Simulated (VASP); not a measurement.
Runs of VASP 6.6.1 on Rh. Symmetry: Pm-3m, No. 221, cubic system. The conventional cell has a = 2.536 Å, b = 2.536 Å, c = 2.536 Å, α = 90.00°, β = 90.00°, γ = 90.00°. Rh (site symmetry m-3m) is surrounded by 6 Rh at 2.54 Å. This isn't the form of Rh at room conditions, which is fcc.

| task | cell | gap on the mesh (eV) | pressure (GPa) |
| --- | --- | --- | --- |
| single point | volume scaled by 0.98 | none | 3.9 |
| electric field gradients | volume scaled by 1.06, PAW files | none | (a) |
| electric field gradients | volume scaled by 0.98, PAW files | none | 3.9 |
| single point | as given | none | 0.0 |

Alike in all rows: level PBE; potentials or basis VASP PAW PBE potentials, release 64 (Rh_pv); no spin polarisation; k mesh 14 × 14 × 14; cutoff (eV) 520; smearing fermi-dirac 0.08 eV.

Q: Estimate the missing entries.

A: (a) -9.1.

A k mesh can miss the band edges, and the runs leave out spin-orbit coupling on Rh.

A gap of «none» marks a metal or a gap under the smearing width.

Run times: 4 timed runs behind this took 9.9 to 12 s of wall time each, on one MPI rank of AMD EPYC 9R45 (Zen 5). Launch command: `mpirun -np 1 vasp_std > vasp.out`. The hosts were shared with other jobs, which can slow a run.
